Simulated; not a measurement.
AlP in the wurtzite structure, relaxed with r2SCAN. The symmetry is P6_3mc (No. 186, hexagonal); a = 3.867 Å, c = 6.352 Å in the conventional setting, 20.56 Å³ an atom. Around Al lie 4 P at 2.37–2.38 Å; around P lie 4 Al at 2.37–2.38 Å.

The axes x, y and z are those of this cell:
```yaml
crystal:
  lattice:
    - [3.86657, 0.00000, 0.00000]
    - [-1.93328, 3.34855, 0.00000]
    - [0.00000, 0.00000, 6.35211]
  atoms:
    - { symbol: Al, position: [0.33333, 0.66667, 0.00016] }
    - { symbol: Al, position: [0.66667, 0.33333, 0.50016] }
    - { symbol: P, position: [0.33333, 0.66667, 0.37484] }
    - { symbol: P, position: [0.66667, 0.33333, 0.87484] }
```

Unstrained: With PBE the valence top lies at Γ and the conduction bottom at M, 1.951 eV higher; the smallest vertical gap, at Γ, is 2.409 eV. The r2SCAN gap is indirect, 2.300 eV (Γ to M), below the direct gap of 2.912 eV at Γ. With HSE06 the valence top lies at Γ and the conduction bottom at M, 2.668 eV higher; the smallest vertical gap, at Γ, is 3.226 eV. Meshes: PBE 12×12×4, r2SCAN 12×12×4, HSE06 6×6×4. Strains are changes of length per length. After each strain the atoms were relaxed again with r2SCAN in this cell and within any symmetry left, so distortions that break it or need a larger cell weren't tested; points keep the names that they have in the unstrained zone. Values at 0 K without nuclear motion; spin polarisation is off, and the phase may be a hypothetical one.

Q: Estimate what isotropic -1.0 % on every length does to the gap.

A: PBE: the gap goes from 1.951 to 1.920 eV (-0.031 eV); with r2SCAN the top three valence levels at Γ, grouped 2+1 from the top over 126 meV, become 2+1 over 133 meV. r2SCAN: the gap goes from 2.300 to 2.274 eV (-0.026 eV). HSE06: the gap goes from 2.668 to 2.641 eV (-0.027 eV). The r2SCAN energy rises by 5.4 meV an atom.

Q: Apply isotropic +2.0 % on every length. How far does the gap move, against the unstrained cell?

A: PBE: the gap goes from 1.951 to 1.999 eV (+0.048 eV); with r2SCAN the top three valence levels at Γ, grouped 2+1 from the top over 126 meV, become 2+1 over 113 meV. r2SCAN: the gap goes from 2.300 to 2.339 eV (+0.039 eV). HSE06: the gap goes from 2.668 to 2.710 eV (+0.042 eV). The r2SCAN energy rises by 19.6 meV an atom.

Q: Apply isotropic -4.0 % on every length. How far does the gap move, against the unstrained cell?

A: PBE: the gap goes from 1.951 to 1.805 eV (-0.146 eV); with r2SCAN the top three valence levels at Γ, grouped 2+1 from the top over 126 meV, become 2+1 over 157 meV. r2SCAN: the gap goes from 2.300 to 2.169 eV (-0.131 eV). HSE06: the gap goes from 2.668 to 2.532 eV (-0.136 eV). The r2SCAN energy rises by 94.7 meV an atom.

Q: Apply isotropic -3.0 % on every length. How far does the gap move, against the unstrained cell?

A: PBE: the gap goes from 1.951 to 1.848 eV (-0.103 eV); with r2SCAN the top three valence levels at Γ, grouped 2+1 from the top over 126 meV, become 2+1 over 149 meV. r2SCAN: the gap goes from 2.300 to 2.208 eV (-0.092 eV). HSE06: the gap goes from 2.668 to 2.573 eV (-0.095 eV). The r2SCAN energy rises by 51.6 meV an atom.

Q: Estimate what isotropic +1.0 % on every length does to the gap.

A: PBE: the gap goes from 1.951 to 1.977 eV (+0.026 eV); with r2SCAN the top three valence levels at Γ, grouped 2+1 from the top over 126 meV, become 2+1 over 120 meV. r2SCAN: the gap goes from 2.300 to 2.321 eV (+0.021 eV). HSE06: the gap goes from 2.668 to 2.691 eV (+0.023 eV). The r2SCAN energy rises by 5.0 meV an atom.

Q: Estimate what isotropic -2.0 % on every length does to the gap.

A: PBE: the gap goes from 1.951 to 1.886 eV (-0.065 eV); with r2SCAN the top three valence levels at Γ, grouped 2+1 from the top over 126 meV, become 2+1 over 142 meV. r2SCAN: the gap goes from 2.300 to 2.243 eV (-0.057 eV). HSE06: the gap goes from 2.668 to 2.609 eV (-0.059 eV). The r2SCAN energy rises by 22.3 meV an atom.

Q: Estimate what isotropic +3.0 % on every length does to the gap.

A: PBE: the gap goes from 1.951 to 2.018 eV (+0.067 eV); with r2SCAN the top three valence levels at Γ, grouped 2+1 from the top over 126 meV, become 2+1 over 103 meV. r2SCAN: the gap goes from 2.300 to 2.353 eV (+0.053 eV). HSE06: the gap goes from 2.668 to 2.725 eV (+0.057 eV). The r2SCAN energy rises by 42.8 meV an atom.

Q: Estimate what isotropic +4.0 % on every length does to the gap.

A: PBE: the gap goes from 1.951 to 2.017 eV (+0.066 eV); the edges go from Γ → M to Γ → (0, -1/2, 0.370); with r2SCAN the top three valence levels at Γ, grouped 2+1 from the top over 126 meV, become 2+1 over 95 meV. r2SCAN: the gap goes from 2.300 to 2.363 eV (+0.063 eV). HSE06: the gap goes from 2.668 to 2.736 eV (+0.068 eV). The r2SCAN energy rises by 73.8 meV an atom.

The meshes of the hybrids are coarse, so their gaps aren't converged to the digits shown.

The splittings at Γ are without spin-orbit coupling, which regroups them where it is of like size.

Wall times with 4 atoms in the input: PBE single point (9 runs), 2.5 to 3.2 s each on 2 threads; r2SCAN single point (9 runs), 5.4 to 8 s each on 2 threads; HSE06 single point (9 runs), 21 to 31 s each on one NVIDIA H100 GPU, with 2 threads. They ran on 2 threads of AMD EPYC 7R13 (Zen 3), plus one NVIDIA H100 GPU for 9 of the runs. Each time covers all that its run computed. The hosts were shared, and the program was a development build.
